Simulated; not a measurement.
**An added Na started as a split pair with a Na atom in rocksalt NaCl, 65 atoms, charge +1**

All numbers come from an electronic-structure code (PAW, plane waves, no spin–orbit coupling) at the single k point (¼, ¼, ¼) without its symmetry partners. The atoms were relaxed with PBEsol in a fixed cell; other functionals are single points on those atoms unless said otherwise. The valence top and gap of the host come from its small cell on a dense mesh, with the band extrema sought between the mesh points, lined up by the mean potential, PBEsol gap 5.01 eV, HSE06 gap 6.57 eV. The charge correction uses an assumed dielectric constant of 5.9.

Cell: a = 11.200 Å, b = 11.200 Å, c = 11.200 Å, α = 90.00°, β = 90.00°, γ = 90.00°.

Nearest atoms after relaxation, from the placed atom (for vacancies from the middle of the vacant sites): Cl at 2.42 Å, Cl at 2.42 Å, Na at 2.57 Å, Cl at 2.63 Å, Cl at 2.97 Å, Na at 3.00 Å, Na at 3.43 Å, Na at 3.44 Å.

Chemical potentials μ are those of reference phases of the elements at zero temperature by the same functional (the usual solids, diamond for C, grey Sn, and the molecules H2, N2, O2, F2, Cl2, Br2 and S8).

```tsv
functional	E(defect) − E(host) − Σ nμ + q·E_VBM (eV)	monopole (eV)	alignment (eV)	formation energy at E_F = VBM (eV)	moment (μB)	wall time, shared host
PBEsol	-2.40	0.31	-0.01	-2.10	0 (no spin)	6.9 s on NVIDIA GB300 (relaxation)
```

(1) Estimate the formation energy and moment that HSE06 gives on these atoms.

(2) How does the monopole term follow by hand for this cubic cell?

HSE06 one-electron levels near the gap (the ten most localised at most), from the host's valence top, not corrected for the charge's images:

```
level (eV)  spin  filling  atoms sharing it  element of the atom with most weight
     -0.13  both     2.00              25.1                                spread
     -0.09  both     2.00              19.0                                    Cl
     -0.09  both     2.00              24.8                                spread
     -0.09  both     2.00              27.4                                spread
     -0.07  both     2.00              24.6                                spread
     -0.04  both     2.00              28.8                                spread
     -0.03  both     2.00              19.1                                    Cl
     -0.03  both     2.00              26.1                                spread
     -0.01  both     2.00              25.5                                spread
      0.10  both     2.00              28.8                                spread
```

All elements are taken at their own reference at once; growth conditions shift these energies, within the limits that competing phases set.

One k point and a cell of this size can leave errors of several tenths of an eV in such numbers.

Answers

(1) -2.90 eV at E_F = VBM (-3.21 eV before the monopole term 0.31 eV and the alignment 0.00 eV), moment 0 (no spin).

(2) q²·α·e²/(4πε₀)/(2εL) with the Madelung constant α = 2.837 and e²/4πε₀ = 14.40 eV·Å: 1 × 2.837 × 14.40 / (2 × 5.9 × 11.200) = 0.31 eV.
